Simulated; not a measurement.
# Cu-Os-Cu stack of (100) layers: lattice stability ahead of a resistivity run, part 2 of 3

The plan: relax Cu-Os-Cu stack of (100) layers, check its phonons, and, if the lattice is stable, compute its Eliashberg function and ρ(T).

DFT PBE, scalar-relativistic, plane waves, PAW; PAW set soft_1.

So far: The structure; Rough relaxation; Relaxation.

## Step 4: Tight relaxation

Phonons are second derivatives about the minimum, so the remaining forces must be small: the thresholds are tightened.

Input file input.yaml:

```yaml
crystal:
  lattice:
    - [2.5646984693, 0.0, 0.0]
    - [0.0, 2.5646984693, 0.0]
    - [0.0, 0.0, 31.4635181842]
  atoms:
    - { symbol: Cu, position: [0.0, 0.0, 0.1741752802] }
    - { symbol: Os, position: [0.5, 0.5, 0.2356977359] }
    - { symbol: Cu, position: [0.0, 0.0, 0.2972201916] }
  periodic: [true, true, false]
kpoints:
  mp_grid: { grid: [12, 12, 1] }
hamiltonian:
  xc: pbe
  pseudopotentials: { kind: paw, paw: { folder: soft_1 } }
scf:
  occupations: { method: methfessel_paxton, width: 0.2 }
output:
  forces: true
  stress: true
  eigenvalues: true
relax:
  adjacent_minimum: "off"
  f_tol: 0.001
  max_steps: 60
  cell: { stress_2d_tol: 0.002 }
```

Run with:

```console
$ dft run input.yaml --threads 4 --pin off --max-ram 12288MiB --backend cpu --events-out ev --progress --plain --runs-dir out
```

Numbers of over 12 decimals in the logs are rounded to 6 here.

Output:

```text
[the first part of the log is left out]
  E_vxc        = -420.144412  (∫ρ·V_xc dr)
  E_paw        = -12679.756840  (= ΣΔE_a)
  E_vpaw       = -1736.872934  (= ΣTr[D̂ρ^β])
  E_aug_tail   = 0.002394  (compensation charges beyond the density's cutoff)
  E_ewald      = 111547.488175
  E_smearing   = -0.005293  (= −TS)
  E_closure    = -0.000000  (closes the sum)
  Σ components = -24633.937105   (vs F -24633.937105, Δ=0.00e0)
--- Forces (eV/Å), atoms counted from 1 ---
  atom   1  Cu     0.00000000     0.00000000    -0.00047162
[...]
-0.001423      -0.000000       0.000000
       -0.000000      -0.001423       0.000000
        0.000000       0.000000      -0.000000
  P = ½ c Tr σ = -0.0014 N/m
--- Band table (eV; the first three rows and the last of 28) ---
[...]
--- Relaxed structure (3 steps of the walk, 3 accepted, 1 SCFs on fresh bases) ---
[...]
cell:  # Å, volume = 206.9110 Å³
    - [2.564414, 0, 0]
    - [0, 2.564414, 0]
    - [0, 0, 31.4635181842]
  atoms:
    - { symbol: Cu, position: [0, 0, 0.174176] }
    - { symbol: Os, position: [0.500000, 0.500000, 0.235698] }
    - { symbol: Cu, position: [0, 0, 0.297220] }
```

Wall time 15 s (4 threads of Arm Neoverse V2, shared host); peak memory 0.61 GiB; 54 s of CPU time.

Little changed from the start: no atom moved by 0.005 Å and no cell edge by 0.1 %.

## Step 5: Phonons by linear response: q 2×2×1, k 6×6×1

Couplings are defined for a stable lattice alone, so phonons come first.

Input file input.yaml:

```yaml
crystal:
  lattice:
    - [2.5644139365, 0.0, 0.0]
    - [0.0, 2.5644139365, 0.0]
    - [0.0, 0.0, 31.4635181842]
  atoms:
    - { symbol: Cu, position: [0.0, 0.0, 0.1741756883] }
    - { symbol: Os, position: [0.5, 0.5, 0.2356977359] }
    - { symbol: Cu, position: [0.0, 0.0, 0.2972197835] }
  periodic: [true, true, false]
kpoints:
  mp_grid: { grid: [6, 6, 1] }
hamiltonian:
  xc: pbe
  pseudopotentials: { kind: paw, paw: { folder: soft_1 } }
scf:
  occupations: { method: methfessel_paxton, width: 0.2 }
output:
  eigenvalues: true
phonons:
  method: dfpt
  qmesh: [2, 2, 1]
  temperatures: { t_max: 1000, t_step: 50 }
  qpath:
    path: [[0.0, 0.0, 0.0], [0.0, 0.5, 0.0], [0.5, 0.5, 0.0], [0.0, 0.0, 0.0]]
    npoints: 10
```

Output:

```text
Warning: crystal.symmetry: narrowed to the stabiliser of the run's FFT grids — unitary ops 16 → 8. A phonons.method: dfpt run fills in the rows of the dynamical matrix that it does not solve by its symmetry operations, which is exact only for operations that map its FFT grids onto themselves: filled in by any other, the frequencies could depend on the order in which like atoms are typed, or, by more than the grids' own error, on where the crystal sits among the grids' points. Excluded: 8 operations. The run can therefore solve more perturbations, solve them on more k-points, or both, and cost more. [rest of the remark cut]
[...]
Crystal: 3 atoms, lattice volume = 206.911 Å³
Basis set: ecut = 420 eV, 4077 PW (Γ), exchange–correlation on 36×36×432 points (8 copies of the dense FFT grid, shifted against one another)
Bands: 33, of which v1, the nominal top of the filled ones, is band 27 counted from 1 (26 counted from 0)
Symmetry: 16 space group operations
k-points: 10 of 36 (irreducible under 8 space group operations)
[...]
SCF iter   1: F=—  HF=-24638.510098 eV  |F-HF|=—  |Δ(HF+E_count)|=         —  Δρ=1.77e-1  dr2=7.40e1  ethr=3.10e-3  ⟨swp⟩=14.4  Hψ=2487  notcnv=0
[...]
SCF iter  18: F=-24633.702614 eV  HF=-24633.702614 eV  |F-HF|=9.75e-10  |Δ(HF+E_count)|=   1.59e-9  S|Δr|=    0.00e0  Δρ=6.48e-8  dr2=3.69e-12  ethr=1.00e-12  ⟨swp⟩=25.4  Hψ=2709  notcnv=0
SCF 1 converged in 18 iterations: F = -24633.702614 eV  dr2 = 3.69e-12
[...]
phonons: the bands overlap, so this run is a metal and interpolates without the dipole-dipole term. If the crystal is really an insulator or semiconductor, its LO-TO splitting is missing
NSCF: frozen V_eff on 10 k-points
WARN: eigensolver did not converge (k=2): 1 band(s) unlocked after 2 eigensolves, warm-restarted (20 sweeps on the last) at ethr=2.75e-12 eV (storage-precision floor; scheduled 1.00e-12 eV) (lowest unlocked band 32, counted from 0; max residual 1.76e-3 eV among the unlocked bands, 1.76e-3 eV over every band; other slots of this pass that fall short are told together in one closing line; warning suppressed until the next SCF loop or pass starts)
WARN: eigensolver did not converge in 4 slots of this pass, the one above among them; of largest residual over every band (k=2): 1 band(s) unlocked (lowest unlocked band 32, counted from 0; max residual 1.76e-3 eV among the unlocked bands, 1.76e-3 eV over every band); of lowest unlocked band (k=2): band 32
[...]
DFPT response loops at q = (0, 0, 0) (fractional): preconditioner auto → none (partly filled bands, converged f_vac=0.761); β = 0.50; Broyden in place of MSR1
[...]
SCF converged after 18 iterations
Stability not checked: this state was not tested for a lower state beside it, because cold or Methfessel-Paxton smearing, or corrected tetrahedra, fill the levels in a way that the test cannot read (fill_not_monotonic; see scf.lower_state_search)
Free energy (F): -24633.702614 eV
[...]
Internal energy: -24633.668233 eV  (E = F + TS)
E sigma→0 (E₀):  -24633.694019 eV
Entropy (-TS):   -0.034381 eV (-11.460 meV/atom)
Fermi energy:    -4.667297 eV
Step filling:    the computed levels leave a gap of 0.0255 eV = 0.1 smearing widths at the electron count; against every level under it full and every level over it empty, smearing changes F+E_penalty+E_count by -20.917 meV and its σ→0 estimate by -12.321 meV
[...]
--- Band table (eV; the first three rows and the last of 10) ---
  k-point 0: bands = [... 23 lower, -6.7767, -6.4252, -6.4051, -5.2213, -4.0098, -4.0098, -3.8259, -2.4909, ... 2 higher]
  k-point 1: bands = [... 23 lower, -6.6887, -6.5721, -6.5697, -5.4342, -4.3653, -3.8917, -3.3941, -1.9012, ... 2 higher]
  k-point 2: bands = [... 23 lower, -6.8409, -6.7235, -5.5262, -5.5247, -4.7222, -3.6819, -2.6242, -0.1323, ... 2 higher]
  k-point 9: bands = [... 23 lower, -5.9714, -5.9712, -4.1673, -1.1016, -1.1016, -0.1346, 2.5164, 2.5164, ... 2 higher]
--- Phonons (Γ-DFPT): 6 representative perturbations + reference (Σ response iterations 33) ---
  ASR residual: 1.509e-4 → 0.000e0 eV/Å²; symmetrization residual: 9.948e-6 eV/Å²
  The last average, over the group as it would stand without the narrowing to the FFT grids, took up to 3.723e-6 eV/Å² of the zone centre's force constants
  ASR residual per site (eV/Å²): 4.15e-5 1.51e-4 4.58e-5
  Γ frequencies (cm⁻¹): 0.00 0.00 0.00 97.40 97.40 121.13 121.13 158.36 193.26
--- Phonons (arbitrary-q DFPT): 3 irreducible q on the 2×2×1 mesh ---
  q = [0.0000, 0.0000, 0.0000] (star 1, of the zone-centre solve; hermiticity 1.90e-6, symmetrization 4.10e-13, taken by the last average 3.56e-7): -0.00 0.00 0.00 97.40 97.40 121.13 121.13 158.36 193.26
  q = [0.0000, -0.5000, 0.0000] (star 2, 9 solved perturbations on 16 of 36 k-point pairs; hermiticity 4.35e-7, symmetrization 8.52e-10, taken by the last average 8.27e-8): -257.41 -218.65 -140.44 88.19 95.43 162.78 176.36 191.46 193.60
  q = [-0.5000, -0.5000, 0.0000] (star 1, 6 solved perturbations in 78 linear systems a pass and spin channel, the states on 16 of 36 k-point pairs; hermiticity 3.16e-7, symmetrization 7.14e-10, taken by the last average 7.18e-8): -346.74 -346.74 -277.13 154.59 161.80 176.91 176.91 188.20 188.20
  sum rule: each row above includes the acoustic sum rule's correction from the zone centre's row sums; it moved no ω² by more than (0.46 cm⁻¹)²
  mesh force constants: q→R imaginary residual 5.06e-18; ASR residual 1.509e-4 → 0.000e0 eV/Å²; symmetrization residual 1.421e-14 eV/Å²
  interpolated dispersion: 31 rows × 9 modes
  density of states and harmonic sums: on the 24×24×1 q-mesh, interpolated from the force constants of a 2×2×1 supercell (no non-analytic term)
  largest difference from the sums on the solved wave vectors: F 1.16e-2 eV, S 1.25e-5 and C_V 9.64e-6 eV/K
  zero-point energy: 0.056824 eV/cell   skipped modes (ω ≤ 0): 273, of them read as no rigid motion or as one in doubt: 270 (2.995e0 modes/cell left out, lowest -346.74 cm⁻¹)   left out of the sums: 3.33e-1 of the cell's modes: C_V's classical limit lies that fraction below 3 k_B per atom; for a crystal, a wire or a layer, F and S can be off by more, and a phonons.interpolated_qmesh denser along its periods is the remedy for the sampling
```

Elapsed: 68 s, on 4 threads; peak memory 0.86 GiB; 4.3 min of CPU time.

Reading the cycles: dr2 is the Hartree energy of the density residual (eV), the measure of convergence; HF is the Harris–Foulkes estimate of the energy, which meets the free energy F at convergence.

This step gave:

```yaml
share_of_imaginary_modes_in_the_plain_interpolation_between_solved_wavevectors: 0.3326
highest_frequency_solved_or_plainly_interpolated: 193.6 cm⁻¹
```

Solved on the 2×2×1 mesh alone; all other wavevectors are interpolated. Phonon branches along the path, in cm⁻¹:

```tsv
point	branch 1	branch 2	branch 3	branch 4	branch 5	branch 6	branch 7	branch 8	branch 9
Γ	0	0	0	97	97	121	121	158	193
halfway	-176	-153	-89	93	98	151	152	174	174
X	-257	-219	-140	88	95	163	176	192	194
halfway	-305	-288	-219	140	149	159	166	184	191
M	-347	-347	-277	155	162	177	177	188	188
halfway	-242	-236	-164	145	146	150	152	163	167
Γ	0	0	0	97	97	121	121	158	193
```

The phonon branches as a text plot (rows in cm⁻¹):

```
    182 |*****************************************       ********
    160 |****** *************************************************
    137 |    ***               ***                  *******
    115 |******             *****                        ********
     92 |*********************                                ***
     70 |
     47 |
     25 |
      2 |*                                                      *
    -20 | *                                                   **
    -43 | *****                                            *****
    -65 |  **  *
    -88 |    ** **                                       *****
   -110 |    **   ***
   -133 |      *     *****                             ****
   -155 |       **        ****                      ***  **
   -178 |       ****          *
   -200 |         *****        **                 **   **
   -223 |           *  *******   *              **
   -245 |            ****     *   ****              ***
   -268 |                ********     **********  **
   -290 |                      ***
   -313 |                        *****          **
   -335 |                           ************
         Γ               X               M                      Γ
```

Lowest modes at the softest wavevector of the mesh. The modes at q = (0.500, 0.500, 0.000) (shares of kinetic energy by element, %) (negative means imaginary):

```tsv
mode	frequency (cm⁻¹)	Cu %	Os %
1	-346.7	0	100
2	-346.7	0	100
3	-277.1	0	100
4	154.6	100	0
5	161.8	100	0
6	176.9	100	0
```

Displacements in mode 2 (-346.7 cm⁻¹), the largest set to 1, in the home cell:
```
Cu1  0.00 -0.04  0.00
Os2 -1.00  0.00  0.00
Cu3  0.00 -0.04  0.00
```

Displacements in mode 6 (176.9 cm⁻¹), the largest set to 1, in the home cell:
```
Cu1 -0.13  1.00  0.00
Os2  0.00  0.00  0.00
Cu3  0.13 -1.00  0.00
```

Among the solved wavevectors the lowest mode, translations apart, is -347 cm⁻¹, imaginary.

## Step 6: Phonons: q 3×3×1, k 9×9×1

An imaginary mode on so few k-points may come from the sampling, so the phonons are repeated with another q and k mesh.

Changes to input.yaml since step 5:

```diff
@@ -11,3 +11,3 @@
 kpoints:
-  mp_grid: { grid: [6, 6, 1] }
+  mp_grid: { grid: [9, 9, 1] }
 hamiltonian:
@@ -21,3 +21,3 @@
   method: dfpt
-  qmesh: [2, 2, 1]
+  qmesh: [3, 3, 1]
   temperatures: { t_max: 1000, t_step: 50 }
```

Output:

```text
[...]
Crystal: 3 atoms, lattice volume = 206.911 Å³
Basis set: ecut = 420 eV, 4077 PW (Γ), exchange–correlation on 36×36×432 points (8 copies of the dense FFT grid, shifted against one another)
Bands: 33, of which v1, the nominal top of the filled ones, is band 27 counted from 1 (26 counted from 0)
Symmetry: 16 space group operations
k-points: 15 of 81 (irreducible under 8 space group operations)
[...]
SCF iter   1: F=—  HF=-24638.518304 eV  |F-HF|=—  |Δ(HF+E_count)|=         —  Δρ=1.74e-1  dr2=7.13e1  ethr=3.10e-3  ⟨swp⟩=15.0  Hψ=3728  notcnv=0
[...]
SCF iter  17: F=-24633.886818 eV  HF=-24633.886818 eV  |F-HF|=1.89e-10  |Δ(HF+E_count)|=  9.24e-10  S|Δr|=    0.00e0  Δρ=3.37e-8  dr2=1.74e-12  ethr=1.00e-12  ⟨swp⟩=18.7  Hψ=4258  notcnv=0
SCF 1 converged in 17 iterations: F = -24633.886818 eV  dr2 = 1.74e-12
[...]
SCF converged after 17 iterations
[...]
Free energy (F): -24633.886818 eV
[...]
Internal energy: -24633.878672 eV  (E = F + TS)
E sigma→0 (E₀):  -24633.884782 eV
Entropy (-TS):   -0.008146 eV (-2.715 meV/atom)
Fermi energy:    -4.785651 eV
[...]
--- Band table (eV; the first three rows and the last of 15) ---
  k-point 0: bands = [... 23 lower, -6.8627, -6.5127, -6.4923, -5.2805, -4.1240, -4.1240, -3.8824, -2.6299, ... 2 higher]
  k-point 1: bands = [... 23 lower, -6.8711, -6.5809, -6.5742, -5.1636, -4.8583, -4.0676, -3.0760, -2.6457, ... 2 higher]
  k-point 2: bands = [... 23 lower, -6.7471, -6.7452, -6.5815, -5.6861, -4.0225, -3.9360, -3.9107, -1.2985, ... 2 higher]
  k-point 14: bands = [... 23 lower, -6.1869, -5.9161, -4.4029, -1.9252, -1.8959, 0.1676, 0.9213, 2.6447, ... 2 higher]
[...]
ASR residual: 8.206e-5 → 0.000e0 eV/Å²; symmetrization residual: 2.133e-5 eV/Å²
[...]
ASR residual per site (eV/Å²): 9.97e-6 8.21e-5 1.99e-5
  Γ frequencies (cm⁻¹): 0.00 0.00 0.00 105.59 105.59 124.44 124.44 155.27 196.55
--- Phonons (arbitrary-q DFPT): 3 irreducible q on the 3×3×1 mesh ---
[...]
interpolated dispersion: 31 rows × 9 modes
[...]
```

The job ended after 2.8 min (4 threads; peak memory 1.5 GiB; 11 min of CPU time).

Numbers from this step:

* share of imaginary modes in the plain interpolation between solved wavevectors: 0.2217
* highest frequency, solved or plainly interpolated: 205.4 cm⁻¹

Solved on the 3×3×1 mesh alone; all other wavevectors are interpolated. The phonon branches at the labelled points (cm⁻¹):

```tsv
point	branch 1	branch 2	branch 3	branch 4	branch 5	branch 6	branch 7	branch 8	branch 9
Γ	0	0	0	106	106	124	124	155	197
halfway	-82	-80	64	100	106	149	154	175	191
X	-129	-122	85	93	100	163	183	194	205
halfway	-125	-118	111	150	153	164	177	194	197
M	-122	-122	127	164	173	191	191	194	194
halfway	-107	-90	88	146	148	154	157	176	182
Γ	0	0	0	106	106	124	124	155	197
```

The phonon branches as a text plot (rows in cm⁻¹):

```
    198 |******   ***************************              ******
    185 |      ******************   ***********************
    171 |    ********          ****************************
    157 |****   ***************  *****          *******    ******
    143 |      ***             ***                  *****
    129 |******               ***     *******          **********
    115 | ******            ***  *****       *****         *****
    101 |************************                 **            *
     87 |            *********                      ***
     73 |         ***                                  **
     59 |      ***                                       **
     45 |    **                                            ***
     31 |  **
     17 | *                                                   **
      3 |*                                                      *
    -10 | *                                                   **
    -24 |  **                                              *****
    -38 |    **                                            ***
    -52 |    **                                          **
    -66 |      *                                       ****
    -80 |       **
    -94 |         **                                *****
   -108 |           ***                         *******
   -122 |            *******************************
         Γ               X               M                      Γ
```

Lowest modes at the softest wavevector of the mesh. The modes at q = (0.333, -0.333, 0.000) (shares of kinetic energy by element, %) (negative means imaginary):

```tsv
mode	frequency (cm⁻¹)	Cu %	Os %
1	-120.9	7	93
2	-109.5	4	96
3	109.4	14	86
4	161.4	99	1
5	164.4	100	0
6	173.5	100	0
```

Displacements in mode 1 (-120.9 cm⁻¹), the largest set to 1, in the home cell (x, y, z of the real part, then of the imaginary part):
```
Cu1  0.23 -0.23  0.00  0.00  0.00 -0.34
Os2 -1.00  1.00  0.00  0.00  0.00  0.00
Cu3  0.23 -0.23  0.00  0.00  0.00  0.34
```

Displacements in mode 2 (-109.5 cm⁻¹), the largest set to 1, in the home cell:
```
Cu1 0.24 0.24 0.00
Os2 1.00 1.00 0.00
Cu3 0.24 0.24 0.00
```

The modes has structure finer than the step of the table below, so its rows give means over 10 cm⁻¹, whole bins alone (the curve runs from -138 to 221 cm⁻¹). Peaks (cm⁻¹: height): Cu 105.9: 0.0469, 124.0: 0.0464, 135.3: 0.0435, 148.9: 0.0449, 162.4: 0.114, 191.8: 0.110; Os -120.2: 0.0677, 85.6: 0.0176, 191.8: 0.0162.

Phonopy on the run's constants, 21x21x1 mesh, Gaussian sigma 2.6 cm⁻¹. The modes by wavenumber; means over each step; values in 1/cm⁻¹/cell:

```tsv
wavenumber (cm⁻¹)	Cu	Os
-130	4.3e-4	0.0166
-120	0.00454	0.0606
-110	0.00295	0.0317
-100	0.00172	0.0176
-90	0.00144	0.0135
-80	0.00117	0.00957
-70	0.00102	0.00688
-60	0.00138	0.00731
-50	9.3e-4	0.00386
-40	0.00142	0.00481
-30	0.00110	0.00268
-20	0.00121	0.00259
-10	8.4e-4	0.00144
0	3.0e-4	4.6e-4
10	2.8e-4	4.3e-4
20	5.5e-4	8.4e-4
30	0.00102	0.00160
40	0.00140	0.00231
50	0.00175	0.00312
60	0.00224	0.00443
70	0.00281	0.00660
80	0.00387	0.0125
90	0.00681	0.0141
100	0.0306	0.0107
110	0.0415	0.0112
120	0.0382	0.0134
130	0.0305	0.00480
140	0.0288	8.7e-4
150	0.0370	6.9e-4
160	0.0808	0.00153
170	0.0724	0.00386
180	0.0723	0.00799
190	0.0920	0.0133
200	0.0322	0.00550
210	0.00249	4.5e-4
```

No LO-TO term; unit eigenvectors of the mass-weighted matrix. The modes at Γ (shares of kinetic energy by element, %):

```tsv
mode	frequency (cm⁻¹)	symmetry	Cu %	Os %
1	0.0	unnamed	40	60
2	0.0	unnamed	40	60
3	0.0	unnamed	40	60
4	105.6	Eg	100	0
5	105.6	Eg	100	0
6	124.4	Eu	60	40
7	124.4	Eu	60	40
8	155.3	A1g	100	0
9	196.6	A2u	60	40
```

Displacements in mode 5 (105.6 cm⁻¹), the largest set to 1:
```
Cu1  1.00 -0.02  0.00
Os2  0.00  0.00  0.00
Cu3 -1.00  0.02  0.00
```

Displacements in mode 9 (196.6 cm⁻¹), the largest set to 1:
```
Cu1  0.00  0.00 -1.00
Os2  0.00  0.00  0.67
Cu3  0.00  0.00 -1.00
```

Among the solved wavevectors the lowest mode, translations apart, is -121 cm⁻¹, imaginary.

(Part 2 of 3 ends here.)

[Logs are printed without paths, hosts, clocks, repeated set-up lines and the standing remarks that a program may print on its own settings, such as how far it seeks lower states.]

[Hosts, paths, dates, database ids (printed as entryN), source tags and the programs' standing remarks are cut or masked in the printed files.]
